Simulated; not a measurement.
The calculation used DFT PBE, scalar-relativistic, plane waves, PAW. Settings: cutoff 420 eV, Γ-centred meshes spaced at most about 0.3 Å⁻¹, and about 0.25 Å⁻¹ or finer for metals (2π included), Gaussian smearing. No spin polarisation.

Temperature and zero-point effects are left out.

Question: Which of these relaxed structures of RbLaSn₃ is the lowest in energy?
A.

```
Rb La Sn
1.0
     4.70723    0.00000    0.00000
     0.00000    5.19887    0.00000
     0.00000    0.00000    7.28634
Rb La Sn
1 1 3
Cartesian
  0.0000 2.5994 3.6432
  2.3536 2.5994 0.0000
  2.3536 0.0000 5.2004
  2.3536 0.0000 2.0859
  0.0000 0.0000 0.0000
```

B.

```
Rb La Sn
1.0
     3.36635   -4.46080    0.00000
     3.36635    4.46080    0.00000
    -1.84097    0.00000    6.47684
Rb La Sn
1 1 3
Direct
  0.01917 0.01917 0.01915
  0.62064 0.62064 0.41331
  0.34326 0.01916 0.56089
  0.49002 0.49002 0.88318
  0.01916 0.34326 0.56089
```

Answer: A. The other, B, lies 160 meV/atom higher. Forms: A Pmmm; B Cm. Counting all near atoms (those within 1.25 times the shortest distance at each site; a plus sign parts nearer from farther groups; a slash parts the counts of unlike sites): A has Rb 8+10, La 8, Sn 4+4/5+4; B has Rb 9, La 8, Sn 3/2+4. Both come from invented guesses.

Cells relaxed within their symmetry can be saddle points. Some candidate types were left out of the draw beforehand, so a known form may be missing.
